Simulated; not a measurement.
# What strain does to KAgF2 (ordering on rocksalt)

KAgF2 as one 4-atom ordering (R-3m) on the rocksalt lattice, relaxed with r2SCAN. Space group R-3m (No. 166), trigonal; a = 3.651 Å, c = 17.195 Å in the conventional setting, 16.54 Å³ an atom. K is surrounded by 6 F at 2.61 Å; Ag is surrounded by 6 F at 2.49 Å; F is surrounded by 3 Ag at 2.49 Å and 3 K at 2.61 Å.

The axes x, y and z are those of this cell:
```xyz
4
Lattice="1.8256 1.0540 5.7318 -1.8256 1.0540 5.7318 0.0000 -2.1080 5.7318" Properties=species:S:1:pos:R:3 pbc="T T T"
K     1.8256    1.0540    5.7318
Ag    0.0000    0.0000    8.5976
F     0.0000    0.0000    4.1926
F     0.0000    0.0000   13.0027
```

Unstrained: The PBE gap is indirect, 1.768 eV (L to Γ), below the direct gap of 1.855 eV at Γ. The r2SCAN gap is indirect, 2.237 eV (L to Γ), below the direct gap of 2.318 eV at Γ. HSE06 gives an indirect gap of 3.741 eV, from L to Γ; the least direct gap is 3.827 eV at Γ. Meshes: PBE 8×8×8, r2SCAN 8×8×8, HSE06 6×6×6. Strains are changes of length per length, and xy shears are angles. After each strain the atoms were relaxed again with r2SCAN within the symmetry that the strain leaves, so tilts or polar shifts that break it weren't tested; points keep the names that they have in the unstrained zone. Note: simulated data, non-magnetic, for a generated structure that need not be the stable one.

Changes of the least gap in eV (an overlap counts as a negative gap):
```json
{"strain": "xy shear, engineering strain (angle) -6.0 %", "volume change (%)": "-0.1", "space group": "P-1", "PBE": "-0.074", "r2SCAN": "-0.082", "HSE06": "–", "energy rise, r2SCAN (meV/atom)": "1.7"}
```

Xy shear, engineering strain (angle) -6.0 %. r2SCAN: the gap goes from 2.237 to 2.155 eV (-0.082 eV). Stress change with r2SCAN, compression positive: xx +0.06, yy +0.23, zz +0.16, xy +0.56, yz -0.04 GPa.

The runs are scalar-relativistic, without spin-orbit coupling.

Wall time of the runs with 4 atoms in the input: PBE single point, 11 s on 4 threads; PBE band structure, 12 s on 2 threads; r2SCAN single point (2 runs), 21 to 30 s each on 2 to 4 threads; r2SCAN relaxation, 93 s on 2 threads; PBE relaxation, 1.8 min on 2 threads; HSE06 single point, 12 min on 2 threads. They ran on Arm Neoverse N1 (where recorded). The times give a sense of scale, and aren't a controlled comparison. Some hosts were shared, so the times are rough. The program was a development build.
